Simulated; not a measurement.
# Mg2Si: the band gap up the ladder of functionals

An exercise on one series of results from a longer session: the logs are not shown, and one member is left open.

The runs shown are made with an electronic-structure code. PAW datasets, plane waves. Calculated at 0 K for a non-magnetic cell.

## The structure to begin with

The cell was relaxed beforehand with r2SCAN.

Space group Fm-3m (No. 225), cubic; a = 6.338 Å in the conventional setting, 21.22 Å³ an atom. Near Si stand 8 Mg at 2.74 Å; near Mg stand 4 Si at 2.74 Å.

The structure in full:

```
Si Mg
1.0
     0.00000    3.16896    3.16896
     3.16896    0.00000    3.16896
     3.16896    3.16896    0.00000
Si Mg
1 2
Direct
  0.00000 0.00000 0.00000
  0.25000 0.25000 0.25000
  0.75000 0.75000 0.75000
```

Set-up of the first run:

Contents of input.yaml:

```yaml
crystal:
  lattice:
    - [0.0, 3.168963187, 3.168963187]
    - [3.168963187, 0.0, 3.168963187]
    - [3.168963187, 3.168963187, 0.0]
  atoms:
    - { symbol: Si, position: [0.0, 0.0, 0.0] }
    - { symbol: Mg, position: [0.25, 0.25, 0.25] }
    - { symbol: Mg, position: [0.75, 0.75, 0.75] }
kpoints:
  mp_grid: { grid: [8, 8, 8] }
  band_path:
    path:
      - [[0.0, 0.0, 0.0], [0.5, -1.205924082796e-34, 0.5], [0.625, 0.25, 0.625]]
      - [[0.375, 0.375, 0.75], [0.0, 0.0, 0.0], [0.5, 0.5, 0.5], [0.5, 0.25, 0.75], [0.5, -1.205924082796e-34, 0.5]]
    npoints: 10
hamiltonian:
  xc: pbe
scf:
  occupations: { method: fermi_dirac, width: 0.02 }
  n_extra_bands: 4
output:
  forces: true
  stress: true
  eigenvalues: true
```

The run is started by

```console
$ dft run input.yaml --threads 2 --pin off --max-ram 2211MiB --backend cpu --events-out ev --progress --plain --runs-dir out
```

Steps of the session up to this table: PBE band path; Single point with r2SCAN; Single point with HSE06; Quasiparticle levels, G0W0@PBE; Single point with PBE0.

One table of the session follows, with a row left open; its other results are not shown here.

```
                     level  gap (eV)
                       PBE      0.20
                    r2SCAN      0.45
                     HSE06         ?
G0W0@PBE (189 empty bands)      0.54
                      PBE0      1.17
```

**Question.** Estimate the row for HSE06.

As computed: gap (eV): 0.56. In the column «gap (eV)» it lies between G0W0@PBE (189 empty bands) (0.54) and PBE0 (1.17).

Meshes: PBE 8×8×8, r2SCAN 8×8×8, HSE06 6×6×6, PBE0 6×6×6

In words: PBE gives the least gap, 0.20 eV, and PBE0 the largest, 1.17 eV. Against G0W0@PBE, PBE is short by 0.34 eV, at 38 % of it, and r2SCAN 83 %. PBE0 lies 0.61 eV above HSE06, which differs from it by screening the long-range exchange. G0W0 values are finite-basis, finite-mesh values.

To keep in mind: Warnings in the runs' records: stress exchange threshold loose, stress scf threshold loose.

Time and hardware: 5 timed runs behind this (inputs of 3 atoms) needed 1.7 to 55 s of wall time each (median 21 s), on 2 threads of Arm Neoverse V1. For example: PBE band structure, 1.7 s; r2SCAN single point, 3.5 s; HSE06 single point, 54 s; PBE0 single point, 55 s. This isn't a like-for-like benchmark. The hosts were shared with other jobs. The program was a development build.
